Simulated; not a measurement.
The calculation used DFT PBE, scalar-relativistic, plane waves, PAW. Settings: cutoff 420 eV, Γ-centred meshes spaced at most about 0.3 Å⁻¹, and about 0.25 Å⁻¹ or finer for metals (2π included), Gaussian smearing. No spin polarisation.

Each guess is relaxed in cell and atoms at zero pressure, on a coarse mesh first where it starts far from rest and then on a converged one. The steps can't lower the symmetry of the start, but it can rise. Energies are static (0 K, no zero-point motion).

Two unrelaxed guesses for BaBe4:

A.

```
CELL_PARAMETERS angstrom
5.06358 0.00000 0.00000
-2.53179 4.38519 0.00000
0.00000 0.00000 3.59299
ATOMIC_POSITIONS crystal
Ba 0.00000 0.00000 0.50000
Be 0.33333 0.66667 0.27615
Be 0.66667 0.33333 0.27615
Be 0.66667 0.33333 0.72385
Be 0.33333 0.66667 0.72385
```

B.

```
CELL_PARAMETERS angstrom
2.00791 1.15927 4.56629
-2.00791 1.15927 4.56629
0.00000 -2.31854 4.56629
ATOMIC_POSITIONS crystal
Ba 0.00000 0.00000 0.00000
Be 0.50000 0.50000 0.50000
Be 0.00000 0.00000 0.50000
Be 0.50000 0.00000 0.00000
Be 0.00000 0.50000 0.00000
```

**Question.** Which guess leads to the lower structure, and by how much?

**Answer.** B ends lower, by 0.57 eV/atom. A: P6/mmm at 16.0 Å³/atom → P6/mmm at 17.7 Å³/atom; B: R-3m at 12.8 Å³/atom → R-3m at 18.5 Å³/atom. Counting all near atoms (those within 1.25 times the shortest distance at each site; a plus sign parts nearer from farther groups), the end of A has Ba 12, Be 2 and the end of B has Ba 6+6, Be 6. End of A. Conventional cell: a = 4.931 Å, c = 4.200 Å. Around Ba lie 12 Be at 3.04 Å and 2 Ba at 4.20 Å; Be is surrounded by 2 Be at 2.05–2.15 Å, 3 Be at 2.85 Å and 3 Ba at 3.04 Å. End of B. Conventional cell: a = 4.301 Å, c = 17.353 Å. Ba is surrounded by 6 Be at 3.15 Å, 6 Be at 3.81 Å and 6 Ba at 4.30 Å; Be on a site of symmetry -3m is surrounded by 6 Be at 2.15 Å; Be on a site of symmetry 2/m has 6 Be at 2.15 Å and 2 Ba at 3.15 Å.

Ends held by symmetry can be saddle points. Neither end is the lowest form computed: that has space group Fmmm (No. 69) and lies 37 meV/atom below the better end. Even the lowest of the cells shown lies +0.19 eV/atom against the elements. Some structure types and database cells were kept out of the candidates from the start, so a known form may be missing.
